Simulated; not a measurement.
All numbers below come from an electronic-structure code, DFT PBE, scalar-relativistic, plane waves, PAW. Several structures of IrRu2 were relaxed, and the powder pattern of one of them was computed from 10° to 70° in 2θ (λ = 1.5406 Å; lines under 1 % are left out).

Cu Kα1 powder pattern (kinematic, no thermal factors).
2θ (°) (relative intensity): 21.74 (3), 35.87 (51), 42.34 (100), 44.31 (21), 56.66 (1), 64.47 (19), 68.91 (31)

Task: Which structure gives it?
A. Space group P6/mmm (No. 191), hexagonal, a = 4.289 Å, c = 2.698 Å. Ru is surrounded by 3 Ru at 2.48 Å, 2 Ru at 2.70 Å and 6 Ir at 2.82 Å; around Ir lie 2 Ir at 2.70 Å and 12 Ru at 2.82 Å.
B. Space group Fm-3m (No. 225), cubic, a = 5.871 Å. Ru has 4 Ir at 2.54 Å and 6 Ru at 2.94 Å; Ir has 8 Ru at 2.54 Å.
C. Space group Fd-3m (No. 227), cubic, a = 7.075 Å. Ru has 6 Ru at 2.50 Å and 6 Ir at 2.93 Å; around Ir lie 12 Ru at 2.93 Å and 4 Ir at 3.06 Å.

Result: C. Its strongest line, at 2θ = 42.34°, has d = λ/(2 sin θ) = 2.133 Å and is the (3 1 1) reflection of the conventional Fd-3m cell with a = 7.075 Å. The others have their strongest lines at 41.3° (A); 43.6° (B).

The cells needn't be stable.
